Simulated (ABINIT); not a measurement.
Runs of ABINIT 10.8.3 (patched build) on VSe. It takes space group Pm-3m (No. 221, cubic). The conventional cell has a = 3.320 Å, b = 3.320 Å, c = 3.320 Å, α = 90.00°, β = 90.00°, γ = 90.00°. Around V (site symmetry m-3m) lie 8 Se at 2.87 Å. Around Se (site symmetry m-3m) lie 8 V at 2.87 Å. The cell comes from a database or a generator and needn't be the stable form of this composition.

| level | potentials or basis | U | cutoff (eV) | fine-grid cutoff | gap on the mesh (eV) | pressure (GPa) | moment (μB) |
| --- | --- | --- | --- | --- | --- | --- | --- |
| r2SCAN+U | JTH PAW PBE v2.0 | V d U = 5 eV | 435 | 870.764 eV | none | 1.9 | 3.00 |
| PBEsol+U | JTH PAW PBE v2.0 | V d U = 8 eV | 408 | 816.342 eV | none | (a) | 2.92 |
| r2SCAN+U | JTH PAW PBE v2.0 | V d U = 1 eV | 435 | 870.764 eV | none | -4.2 | 2.97 |
| LDA+U | JTH PAW LDA v2.0 | V d U = 8 eV | 408 | 816.342 eV | none | -2.5 | 2.92 |
| PBE+U | JTH PAW PBE v2.0 | V d U = 8 eV | 408 | 816.342 eV | none | (b) | 2.92 |

Alike in all rows: task single point; spin collinear, ferromagnetic start; cell as given; k mesh 6 × 6 × 6; smearing gaussian 0.05 eV.

Problem. Fill in the values left out.

Solution. (a) 0.4; (b) 4.6.

Caveats: the PAW data sets were made with another functional, which shifts forces and pressure a little (some runs).

A k mesh can miss the band edges, and the runs leave out spin-orbit coupling on Se.

A gap of «none» marks a metal or a gap under the smearing width.

Wall time of the runs with 2 atoms in the input: LDA+U single point, 8.6 s; PBE+U single point, 14 s; PBEsol+U single point, 21 s; r2SCAN+U single point (2 runs), 58 s each. They ran on one thread of Intel Xeon 6975P-C (Granite Rapids). Launch command: `abinit run.abi > log 2>&1`. Each time covers all that its run computed. The hosts were shared with other jobs, which can slow a run.
